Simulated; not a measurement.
SrCl2 in the CdCl2-type structure (no longer in that coordination), relaxed with r2SCAN+rVV10, was run in a plane-wave code under altered settings. All numbers are computed, without spin polarisation but where a row says otherwise.

```
Sr Cl
1.0
     2.45672    1.41839    4.01532
    -2.45672    1.41839    4.01532
     0.00000   -2.83678    4.01532
Sr Cl
1 2
Direct
  0.00000 0.00000 0.00000
  0.24995 0.24995 0.24995
  0.75005 0.75005 0.75005
```

The base run's other keys:
```yaml
kpoints:
  mp_grid: { grid: [4, 4, 4] }
hamiltonian:
  xc: hse06
scf:
  occupations: { method: fixed }
  n_extra_bands: 4
```

It takes 12 iterations with 1639 plane waves at 420 eV and 13 k points, and leaves a mean stress of +0.92 GPa. The gap over this mesh is 6.668 eV.

Outcomes, with energy and stress as changes against the base:
```tsv
setting	outcome	ΔF (meV/atom)	Δ mean stress (GPa)	gap on the mesh (eV)	iterations
PBE hybrid, exx coeff 0.15, omega 0.1 1/Å	converged	–	+0.2	6.358	11
PBE hybrid, exx coeff 1.5, omega 0.1 1/Å	refused	–	–	–	–
PBE hybrid, exx coeff 1.0, omega 0.5 1/Å	converged	–	-1.3	8.199	18
PBE hybrid, exx coeff 0.1, omega 0.5 1/Å	converged	–	+0.3	5.660	9
basis.ecutrho_ratio: 2	converged, warned	+0.1	0.0	6.668	12
basis.ecutwfc: 350	converged, warned	+0.5	0.0	6.669	12
```
A dash marks a value that wasn't obtained or can't be compared. Stress is positive in compression.

- PBE hybrid, exx coeff 0.15, omega 0.1 1/Å. That is 15 % exact exchange, screened with ω = 0.1 1/Å, against HSE06's 25 % screened at 0.208 1/Å. The mean stress moves by +0.2 GPa and the gap on the mesh by -0.310 eV (to 6.358). Totals of different functionals aren't comparable. The program warns that on this mesh the truncation of the exchange isn't bounded, so part of the change can be an error of the mesh.
- PBE hybrid, exx coeff 1.5, omega 0.1 1/Å. The input is refused before any iteration. Error: invalid value for `hamiltonian.xc.exx.coeff`: must be finite and in (0, 1]; got 1.5
- PBE hybrid, exx coeff 1.0, omega 0.5 1/Å. That is 100 % exact exchange, screened with ω = 0.5 1/Å, against HSE06's 25 % screened at 0.208 1/Å. The mean stress moves by -1.3 GPa and the gap on the mesh by +1.531 eV (to 8.199). Totals of different functionals aren't comparable.
- PBE hybrid, exx coeff 0.1, omega 0.5 1/Å. That is 10 % exact exchange, screened with ω = 0.5 1/Å, against HSE06's 25 % screened at 0.208 1/Å. The mean stress moves by +0.3 GPa and the gap on the mesh by -1.009 eV (to 5.660). Totals of different functionals aren't comparable.
- basis.ecutrho_ratio: 2. Energy, stress and gap stay within 1 meV an atom, 0.1 GPa and 0.005 eV of the base. The result hardly depends on this setting here. Warned: cutoff below recommended.
- basis.ecutwfc: 350. 1243 plane waves in place of 1639. Energy, stress and gap stay within 1 meV an atom, 0.1 GPa and 0.005 eV of the base. Even this lower cutoff holds these numbers. Warned: cutoff below recommended.

Within 1 meV an atom, 0.1 GPa and 0.005 eV of the base stay: basis.ecutrho_ratio: 2; basis.ecutwfc: 350.

The stress of a hybrid is loosely converged in these runs.

The meshes of the hybrids are coarse, so their gaps aren't converged to the digits shown.

Cost: 6 of the runs behind this (inputs of 3 atoms) needed 23 to 41 s of wall time each (median 29 s), on 4 threads (processor not recorded). Of these: HSE06 single point, 30 s. Launch command: `dft run input.yaml --threads 4 --pin off --max-ram 3686MiB --backend cpu --events-out ev --progress --plain --runs-dir out`. The program was a development build.
